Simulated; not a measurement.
A plane-wave DFT run (scalar-relativistic PAW potentials unless the input names others): input and command.

```yaml
crystal:
  lattice:
    - [4.817046998, 0.0, 0.0]
    - [0.0, 4.817046998, 0.0]
    - [0.0, 0.0, 4.817046998]
  atoms:
    - { symbol: Ta, position: [0.0, 0.0, 0.0] }
    - { symbol: P, position: [0.5, 0.0, 0.0] }
    - { symbol: P, position: [0.0, 0.5, 0.0] }
    - { symbol: P, position: [0.0, 0.0, 0.5] }
basis:
  ecutwfc: 420
kpoints:
  mp_grid: { grid: [10, 10, 10] }
hamiltonian:
  xc: pbe
scf:
  occupations: { method: gaussian, width: 0.1 }
  conv_thr: 0.3
  max_iter: 60
output:
  forces: true
  eigenvalues: true
  stress: true
```

```bash
dft run input.yaml --threads 1 --pin off --max-ram 2560MiB --backend cpu --events-out ev --progress --plain --runs-dir out
```

**Question.** Will this input run?

**Answer.** The program refuses it, because of a keyword of another program (scf.conv_thr: not typed → 0.3). Without that key it is accepted.

Abridged log:
```
Error: YAML parse error: error: line 19 column 3: unknown field `conv_thr`, expected one of max_iter, algorithm, n_extra_bands, self_checks, convergence, lower_state_search, omitted_lower_state_checks, lower_solution_reach, mixing, occupations, eigensolver, initial_density, exx
  --> <input>:19:3
   |
17 | scf:
18 |   occupations: { method: gaussian, width: 0.1 }
19 |   conv_thr: 0.3
   |   ^ unknown field `conv_thr`, expected one of max_iter, algorithm, n_extra_bands, self_checks, convergence, lower_state_search, omitted_lower_state_checks, lower_solution_reach, mixing, occupations, eigensolver, initial_density, exx
20 |   max_iter: 60
21 | output:
   |
```